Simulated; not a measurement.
A trial cell of Zr7B, before relaxation:

```cif
data_structure
_symmetry_space_group_name_H-M 'R32:H'
_symmetry_Int_Tables_number 155
_cell_length_a 6.8834
_cell_length_b 6.8834
_cell_length_c 9.3494
_cell_angle_alpha 90.000
_cell_angle_beta 90.000
_cell_angle_gamma 120.000
_cell_volume 383.64
loop_
_atom_site_label
_atom_site_type_symbol
_atom_site_symmetry_multiplicity
_atom_site_Wyckoff_symbol
_atom_site_fract_x
_atom_site_fract_y
_atom_site_fract_z
_atom_site_occupancy
Zr1 Zr 18 f 0.21438 0.78024 0.95550 1
Zr2 Zr 3 a 0.00000 0.00000 0.00000 1
B1 B 3 b 0.33333 0.66667 0.16667 1
```

Level of theory: DFT PBE, scalar-relativistic, plane waves, PAW. Cutoff 420 eV, Gaussian smearing, Γ-centred meshes. Cell and atoms relax first on a coarse mesh, the cell is then made exact in the group found at 0.06 to 0.08 Å, and last on a converged mesh; the steps can't lower the symmetry of their start. No spin polarisation.

A guess keeps its type if space group and coordination stay and the shape of the cell changes little (axis ratios within about 15 %, angles within 6°); the volume may change.

**Question.** Will the relaxed cell still be of the starting type?

**Answer.** It doesn't keep its type. The symmetry goes from R32 (No. 155) to R-3m (No. 166). The volume per atom grows by 39.6 %, from 16.0 to 22.3 Å³. The shortest distance goes from 2.40 Å (Zr–Zr) to 2.31 Å (Zr–B). Counting neighbours within 15 % of an atom's shortest distance, the start has B 6, Zr 6/7 and the end B 6, Zr 1/12. In detail, at the end Zr on a site of symmetry m has 1 B at 2.31 Å, 9 Zr at 3.01–3.37 Å and 4 Zr at 3.82 Å; Zr on a site of symmetry -3m is surrounded by 12 Zr at 3.18–3.31 Å and 2 B at 3.92 Å; B is surrounded by 6 Zr at 2.31 Å and 2 Zr at 3.92 Å.

```
CELL_PARAMETERS angstrom
4.44151 2.56430 2.61332
-4.44151 2.56430 2.61332
0.00000 -5.12861 2.61332
ATOMIC_POSITIONS crystal
Zr 0.21550 0.59473 0.21550
Zr 0.21550 0.21550 0.59473
Zr 0.59473 0.21550 0.21550
Zr 0.78450 0.40527 0.78450
Zr 0.40527 0.78450 0.78450
Zr 0.78450 0.78450 0.40527
Zr 0.00000 0.00000 0.00000
B 0.50000 0.50000 0.50000
```

Energies over the elements count from the elements' standard structures at the same level, with no fitted energy shifts.

**Question.** At what energy does it end?

**Answer.** +0.06 eV/atom. A positive value: parting into the elements would lower its energy.

The last run used a 6×6×6 mesh for its 8-atom cell and Gaussian smearing of 0.10 eV. Symmetry constrained the relaxation, so the result can be a saddle point. Another cell of the same search, in P-3m1, lies 115 meV/atom lower, so this cell isn't the stable form at this level.

In counts of neighbours, a slash parts the counts of unlike sites.

Wall time of the runs with 8 atoms in the input, where recorded: PBE single point, 27 s; PBE cell relaxation (3 runs), 72 s to 3.1 min each. They ran on one thread of Intel Xeon at 2.7 GHz. Launch command: `dft run input.yaml --threads 1 --pin off --max-ram 2560MiB --backend cpu --events-out ev --progress --plain --runs-dir out`. The times give a sense of scale, and aren't a controlled comparison. The hosts were shared with other jobs. The program was a development build.
